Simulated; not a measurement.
Computed with DFT PBE, scalar-relativistic, plane waves, PAW. Settings: cutoff 420 eV, Γ-centred meshes spaced at most about 0.3 Å⁻¹, and about 0.25 Å⁻¹ or finer for metals (2π included), Gaussian smearing. No spin polarisation in the final relaxations.

All energies are static (0 K, no zero-point motion). All come from trial cells, and lower structures may exist.

Question: Order these relaxed structures of SiB5 by energy, lowest first, with the energy over the lowest of them.
1.

```
CELL_PARAMETERS angstrom
2.87367 0.00000 0.00000
-1.43683 2.48867 0.00000
0.00000 0.00000 6.52111
ATOMIC_POSITIONS crystal
Si 0.00000 0.00000 0.00000
B 0.66667 0.33333 0.24873
B 0.00000 0.00000 0.35005
B 0.66667 0.33333 0.50000
B 0.00000 0.00000 0.64995
B 0.66667 0.33333 0.75127
```

2.

```
CELL_PARAMETERS angstrom
4.45603 0.00000 0.00000
-2.22802 3.85904 0.00000
0.00000 0.00000 3.42877
ATOMIC_POSITIONS crystal
Si 0.00000 0.00000 0.50000
B 0.33333 0.66667 0.25109
B 0.33333 0.66667 0.74891
B 0.66667 0.33333 0.74891
B 0.66667 0.33333 0.25109
B 0.00000 0.00000 0.00000
```

3.

```
CELL_PARAMETERS angstrom
4.37355 0.00000 0.00000
-2.18677 3.78761 0.00000
0.00000 0.00000 2.82145
ATOMIC_POSITIONS crystal
Si 0.00000 0.00000 0.00000
B 0.33333 0.66667 0.00000
B 0.66667 0.33333 0.00000
B 0.50000 0.00000 0.50000
B 0.50000 0.50000 0.50000
B 0.00000 0.50000 0.50000
```

Answer: 1 (0 meV/atom), 3 (761 meV/atom), 2 (945 meV/atom). Forms: 1 P-6m2; 3 CaCu5 type, P6/mmm; 2 P6/mmm. Counting B atoms around Si (those within 1.25 times the shortest such distance or 1.15 times the sum of covalent radii; the shortest distance is added where it is long for a bond): cell 1 has Si 8; cell 3 has Si 18 from 2.5 Å; cell 2 has Si 2. Cell 1 holds B–B nets (shortest 1.64 Å); cell 3 holds B–B bonds in all directions (shortest 1.89 Å); cell 2 holds B–B chains (shortest 1.71 Å). Even the lowest lies +0.45 eV/atom against the elements.

No dispersion correction is applied, so the spacing and binding between layers, chains or molecules are poorly described (P6/mmm at 9.8 Å³/atom), and this can change margins and order among such cells. A magnetic state wasn't ruled out in cells without spin, among them P-6m2, P6/mmm at 7.8 Å³/atom, P6/mmm at 9.8 Å³/atom. Cells relaxed within their symmetry can be saddle points. Some candidate types were left out of the draw beforehand, so a known form may be missing.

Timing: 3 of the runs behind this (PBE cell relaxation; inputs of 6 atoms) needed 30 to 53 s of wall time each, on one thread of Arm Neoverse V2. Launch command: `dft run input.yaml --threads 1 --pin off --max-ram 2560MiB --backend cpu --events-out ev --progress --plain --runs-dir out`. The hosts were shared, and the program was a development build.
